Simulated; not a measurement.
Relaxing Ba2NF

The calculation used DFT PBE, scalar-relativistic, plane waves, PAW. Cutoff 420 eV, Γ-centred k mesh, Gaussian smearing, collinear spin, first started from parallel moments.

Ba2NF was placed on the sites of a reported KAlO2 cell (Fd-3m, No. 227), with N in place of K, F in place of Al, Ba in place of O, at a guessed volume.

```
CELL_PARAMETERS angstrom
0.00000 4.44303 4.44303
4.44303 0.00000 4.44303
4.44303 4.44303 0.00000
ATOMIC_POSITIONS crystal
Ba 0.62500 0.62500 0.62500
Ba 0.12500 0.62500 0.62500
Ba 0.62500 0.62500 0.12500
Ba 0.62500 0.12500 0.62500
N 0.00000 0.00000 0.00000
N 0.25000 0.25000 0.25000
F 0.75000 0.75000 0.75000
F 0.50000 0.50000 0.50000
```

Cell and atoms relax at zero pressure; the relaxation can't lower the symmetry of the start. After a coarse first stage the cell is made exact in the group found at 0.06 Å.

Energies over the elements count from the elements' standard structures at the same level (F₂, N₂ as molecules), with no empirical corrections.

(1) What does it relax into?

(2) What are its volume, energy, gap and moment?

Results:

(1) It keeps Fd-3m (No. 227). Conventional cell: a = 11.880 Å. Ba is coordinated by 2 F at 2.57 Å; around N lie 12 Ba at 4.93 Å, 4 F at 5.14 Å and 4 N at 5.14 Å (next F at 5.94 Å); F is coordinated by 4 Ba at 2.57 Å.

```
Ba N F
1.0
     0.00000    5.94011    5.94011
     5.94011    0.00000    5.94011
     5.94011    5.94011    0.00000
Ba N F
4 2 2
Direct
  0.62500 0.62500 0.62500
  0.12500 0.62500 0.62500
  0.62500 0.62500 0.12500
  0.62500 0.12500 0.62500
  0.00000 0.00000 0.00000
  0.25000 0.25000 0.25000
  0.75000 0.75000 0.75000
  0.50000 0.50000 0.50000
```

(2) The volume per atom is 52.40 Å³. The density is 2.44 g/cm³ and the energy over the elements is 0.12 eV/atom. The gap on the 6×6×6 mesh is 0 eV (a metal), the net moment per atom is 0.22 μB and the largest site moment is 2.26 μB.

The final run used a 6×6×6 mesh on its 8-atom cell and 0.10 eV smearing. The k mesh leaves about 4 meV/atom of noise in metals. Symmetry constrained the relaxation, so the result can be a saddle point.

Cost: 3 runs of about 8.6 core-minutes in all, on Arm Neoverse V2 (shared hosts).